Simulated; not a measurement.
**CrN under changes of volume**

One of the cells (7.894 Å³/atom); the others are scaled copies at fixed shape and fractional positions:

```
Cr N
1.0
     2.50869    0.00000    0.00000
     0.00000    2.50869    0.00000
     0.00000    0.00000    2.50869
Cr N
1 1
Direct
  0.50000 0.50000 0.50000
  0.00000 0.00000 0.00000
```

The cell was built by a generator and needn't be a form met in nature.

- Program: an electronic-structure code
- Functional: PBE
- Potentials or basis: built-in PAW
- Cutoff: 420 eV (not typed: the program's choice for these potentials)
- k mesh: 11 × 11 × 11
- Occupations: fermi-dirac, width 0.05 eV
- Spin: collinear spin, ferromagnetic start
- Starting moments: [3.0, 0.0] μB

```csv
volume (Å³/atom),energy over the lowest point (meV/atom),pressure (GPa),moment (μB per cell)
7.421,30.86,22.3,0.80
7.578,12.96,14.0,0.82
7.736,?,?,?
7.894,0.00,-0.2,0.86
8.052,3.29,-6.1,0.89
8.210,11.98,-11.2,0.93
8.368,25.31,-15.8,0.98
```

What does the run at 7.736 Å³/atom give?

Energy over the lowest point 2.99 meV/atom; pressure 6.5 GPa; moment 0.84 μB per cell.

Worked out: A Birch-Murnaghan fit of order 3 (a polynomial in V^(-2/3)) to the other rows has its minimum at 7.89 Å³/atom with B0 = V·E''(V) = 315 GPa and B' = 5.7. It gives 2.95 meV/atom at 7.736 Å³/atom, against the run's 2.99, and -dE/dV = 6.4 GPa, against 6.5. A parabola through the other rows of the moment, of slope 0.141 μB per Å³/atom there, gives 0.83 μB, against the run's 0.84.

Energies are extrapolated to zero smearing.

Caveats: a cell with one magnetic atom can't hold antiferromagnetic order, which such compounds often take.

Cost: 7 timed runs behind this (PBE single point; inputs of 2 atoms) took 2.1 to 2.5 s of wall time each (median 2.2 s), on one thread of Intel Xeon at 2.3 GHz. Launch command: `dft run input.yaml --threads 1 --pin off --max-ram 3584MiB --backend cpu --events-out ev --progress --plain --runs-dir out`. The hosts were shared, and the program was a development build.
